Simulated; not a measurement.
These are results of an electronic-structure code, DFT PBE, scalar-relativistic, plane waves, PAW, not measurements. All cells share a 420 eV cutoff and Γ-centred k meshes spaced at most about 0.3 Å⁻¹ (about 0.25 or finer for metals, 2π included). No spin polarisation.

These are static total energies at zero pressure.

Two relaxed structures of Al2Ga3Sb3:

A.

```cif
data_structure
_symmetry_space_group_name_H-M 'Pm-3m'
_symmetry_Int_Tables_number 221
_cell_length_a 5.7181
_cell_length_b 5.7181
_cell_length_c 5.7181
_cell_angle_alpha 90.000
_cell_angle_beta 90.000
_cell_angle_gamma 90.000
_cell_volume 186.96
loop_
_atom_site_label
_atom_site_type_symbol
_atom_site_symmetry_multiplicity
_atom_site_Wyckoff_symbol
_atom_site_fract_x
_atom_site_fract_y
_atom_site_fract_z
_atom_site_occupancy
Al1 Al 1 b 0.50000 0.50000 0.50000 1
Al2 Al 1 a 0.00000 0.00000 0.00000 1
Ga1 Ga 3 c 0.00000 0.50000 0.50000 1
Sb1 Sb 3 d 0.50000 0.00000 0.00000 1
```

B.

```cif
data_structure
_symmetry_space_group_name_H-M 'P-3m1'
_symmetry_Int_Tables_number 164
_cell_length_a 4.1890
_cell_length_b 4.1890
_cell_length_c 12.3955
_cell_angle_alpha 90.000
_cell_angle_beta 90.000
_cell_angle_gamma 120.000
_cell_volume 188.37
loop_
_atom_site_label
_atom_site_type_symbol
_atom_site_symmetry_multiplicity
_atom_site_Wyckoff_symbol
_atom_site_fract_x
_atom_site_fract_y
_atom_site_fract_z
_atom_site_occupancy
Al1 Al 2 d 0.33333 0.66667 0.12657 1
Ga1 Ga 2 d 0.33333 0.66667 0.38088 1
Ga2 Ga 1 b 0.00000 0.00000 0.50000 1
Sb1 Sb 2 d 0.66667 0.33333 0.25800 1
Sb2 Sb 1 a 0.00000 0.00000 0.00000 1
```

Task: Which would you expect to be lower, and how large is the difference?

Result: B is lower, by 74 meV/atom. A has space group Pm-3m (No. 221), 23.4 Å³/atom and no gap on its mesh; B has space group P-3m1 (No. 164), 23.5 Å³/atom and no gap. Counting Sb atoms around Al and Ga (those within 1.25 times the shortest such distance or 1.15 times the sum of covalent radii, 1.27 where that leaves under three; the shortest distance is added where it exceeds 1.18 times the sum of covalent radii; a slash parts the counts of unlike sites), A has Al 6/12 from 4.0 Å, Ga 4 and B has Al 6, Ga 3/6 from 3.9 Å. Even the lower one lies +0.04 eV/atom against the reference forms of the elements (uncorrected), so neither is stable at this level. Both come from invented guesses. The lowest form computed isn't among them: it has space group P-4m2 (No. 115), 29.2 Å³/atom and lies 61 meV/atom below the best shown.

These runs have no spin–orbit coupling, which can matter for Sb. Cells relaxed within their symmetry can be saddle points. Some candidate types were left out of the draw beforehand, so a known form may be missing.
